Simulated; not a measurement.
System: Cu$_{3}$O (rhenium trioxide prototype, strained and with displaced atoms), 4 atoms in the cell.

These are results of a development build, PBE, plane waves, PAW datasets (generated soft set 1), not measurements.

Cutoff 420 eV; k-mesh 2×2×2 shifted by (0.5, 0.5, 0.5) steps; Fermi–Dirac smearing of 0.15 eV; no spin polarisation.

```
CELL_PARAMETERS angstrom
4.08930 0.07463 0.11392
0.07463 4.15276 0.08904
0.11392 0.08904 4.35470
ATOMIC_POSITIONS crystal
O 0.01935 0.42629 0.27607
Cu 0.47795 0.30307 0.32018
Cu 0.99354 0.89138 0.29301
Cu 0.01328 0.34107 0.77339
```

(1) Is the cell under compression or tension, and by how much?

(2) Which atom feels the largest force? Give all forces.

(3) Metal or insulator on this mesh?

Results:

(1) The pressure is -7.85 GPa, so at these settings the cell is stretched and would shrink.

(2) Cu2, 0.629 eV/Å.

| atom | Fx (eV/Å) | Fy (eV/Å) | Fz (eV/Å) |
| --- | --- | --- | --- |
| O1 | -0.391 | -0.041 | -0.277 |
| Cu2 | 0.606 | -0.166 | 0.043 |
| Cu3 | -0.112 | 0.528 | 0.146 |
| Cu4 | -0.103 | -0.321 | 0.089 |

(3) No gap opens on the mesh: metallic.

The stress includes the program's correction for the finite plane-wave basis.

The k-mesh is coarse, so these values belong to this mesh and can lie far from the converged ones. The elements were drawn onto a prototype; most such cells aren't known phases.
